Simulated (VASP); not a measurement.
# Si: energy and pressure at two fixed cells

Si, R-3m (no. 166), 2 atoms in the cell. LAK; PAW potentials Si (PBE set).

The cell is changed on purpose: last atom moved by 0.05 Å along a1+a2+a3.

Second cell: the displaced cell, volume scaled by 1.03.

## Input

INCAR:
```
SYSTEM = Si
PREC = Accurate
ENCUT = 900
EDIFF = 1E-8
ISMEAR = 0
SIGMA = 0.02
LREAL = .False.
LASPH = .True.
GGA_COMPAT = .False.
ALGO = Normal
NELM = 150
ISIF = 2
LWAVE = .False.
LCHARG = .False.
METAGGA = LAK
LMIXTAU = .True.
NBANDS = 11
KPAR = 4
ADDGRID = .True.
LMAXTAU = 8
```

KPOINTS:
```
Automatic mesh
0
Gamma
  10 10 10
  0 0 0
```

POSCAR.step1:
```
Si
1.0
    0.0000000000      2.7488019609      2.7488019609
    2.7488019609      0.0000000000      2.7488019609
    2.7488019609      2.7488019609      0.0000000000
Si
2
Direct
    0.5000000000      0.5000000000      0.5000000000
    0.7553029200      0.7553029200      0.7553029200
```

POSCAR.step2:
```
Si
1.0
    0.0000000000      2.7218511865      2.7218511865
    2.7218511865      0.0000000000      2.7218511865
    2.7218511865      2.7218511865      0.0000000000
Si
2
Direct
    0.5000000000      0.5000000000      0.5000000000
    0.7553029200      0.7553029200      0.7553029200
```

Commands (each step's output is kept before the next begins):
```
cat potpaw_PBE.64/Si/POTCAR > POTCAR
cp POSCAR.step1 POSCAR
mpirun -np 4 vasp_std > vasp.out
rm WAVECAR CHG
cp POSCAR.step2 POSCAR
mpirun -np 4 vasp_std > vasp.out
```

## Result

- Energy of the cell in POSCAR.step1 less that of the cell in POSCAR.step2 (eV/atom): 0.0013
- Pressure on the cell in POSCAR.step2 (GPa): 1.1
- Gap of the cell in POSCAR.step2 on the mesh (eV): 0.86

POSCAR.step1 is the displaced cell, volume scaled by 1.03; POSCAR.step2 is the given cell with its last atom moved by 0.05 A along a1+a2+a3, and the other values belong to it.

Limits: One atom is displaced by 0.05 Å on purpose; pressure, forces and gap belong to that cell (POSCAR.step2), and the energy difference is that of POSCAR.step1 less this one; the gap is that of the mesh's own k points, so odd and even meshes can disagree.

VASP 6.6.1 took 568 s on 4 cores (Intel Xeon Platinum 8259CL @ 2.50GHz (Skylake/Cascade Lake)), a shared host.
